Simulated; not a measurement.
Free-standing sheet of ZrO2 (a trial structure of the 1H type), relaxed with PBE+D3(BJ):

```xyz
3
Lattice="3.1340 0.0000 0.0000 -1.5670 2.7141 0.0000 0.0000 0.0000 32.0000" Properties=species:S:1:pos:R:3 pbc="T T F"
Zr    0.0000    0.0000   16.0000
O     0.0000    1.8094   17.1661
O     0.0000    1.8094   14.8339
```

Computed with an electronic-structure code, DFT PBE+D3(BJ), scalar-relativistic, plane waves, PAW. Settings: cutoff 420 eV, Γ-centred mesh 12×12×1 on the computed 3-atom cell, Gaussian smearing of 0.02 eV; no spin polarisation. The sheet is isolated along c (Coulomb cut-off).

For this level, the band gap on the sampled k points is 1.74 eV. The least direct gap is 1.85 eV, the ionisation potential from the Kohn-Sham band edge is 8.12 eV and the electron affinity from the Kohn-Sham band edge is 6.38 eV.

Question: What does r2SCAN give at the same atoms (12×12×1 mesh, 500 eV)?

Answer: Band gap on the sampled k points 2.15 eV; least direct gap 2.28 eV; ionisation potential from the Kohn-Sham band edge 8.54 eV; electron affinity from the Kohn-Sham band edge 6.38 eV.

Wall-clock times with 3 atoms in the input: r2SCAN single point, 28 s; PBE+D3(BJ) single point, 47 s. They ran on one thread (processor not recorded). Each time covers all that its run computed. The program was a development build.
